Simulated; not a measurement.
All numbers below come from an electronic-structure code, DFT PBE, scalar-relativistic, plane waves, PAW. Settings: cutoff 420 eV, Γ-centred meshes spaced at most about 0.3 Å⁻¹ (2π included), Gaussian smearing. No spin polarisation in the final relaxations.

These are static total energies at zero pressure.

Two relaxed structures of Be3ZnSe4:

A. Space group P3m1 (No. 156), trigonal, a = 3.747 Å, c = 12.412 Å. Around Be on its first site lie 4 Se at 2.25–2.28 Å; Be on its second site has 4 Se at 2.24–2.28 Å; Be on its third site has 4 Se at 2.25–2.28 Å; around Zn lie 4 Se at 2.40–2.46 Å; Se on its first site is surrounded by 4 Be at 2.25–2.28 Å; 3 more sites not described.

B. Space group P-43m (No. 215), cubic, a = 5.320 Å. Be is surrounded by 4 Se at 2.27 Å; around Zn lie 4 Se at 2.42 Å; Se is surrounded by 3 Be at 2.27 Å and 1 Zn at 2.42 Å.

**Question.** Which would you expect to be lower, and how large is the difference?

**Answer.** B is lower, by 15 meV/atom. A has Be and Zn ordered on wurtzite sites, space group P3m1 (No. 156), 18.9 Å³/atom and a gap of 2.61 eV on its mesh; B has Be and Zn ordered on zinc blende sites, space group P-43m (No. 215), 18.8 Å³/atom and a gap of 2.75 eV. Both come from invented guesses. A third cell relaxed alike, in P-4m2, lies 5 meV/atom below the lower of the two.

Kohn–Sham gaps at this level usually fall short of measured ones.

Timing: 3 of the runs behind this (PBE cell relaxation; inputs of 8 atoms) took 6.7 to 25 s of wall time each, on one thread of Intel Xeon 6975P-C (Granite Rapids). Launch command: `dft run input.yaml --threads 1 --pin off --max-ram 2560MiB --backend cpu --events-out ev --progress --plain --runs-dir out`. The hosts were shared, so the times are rough. The program was a development build.
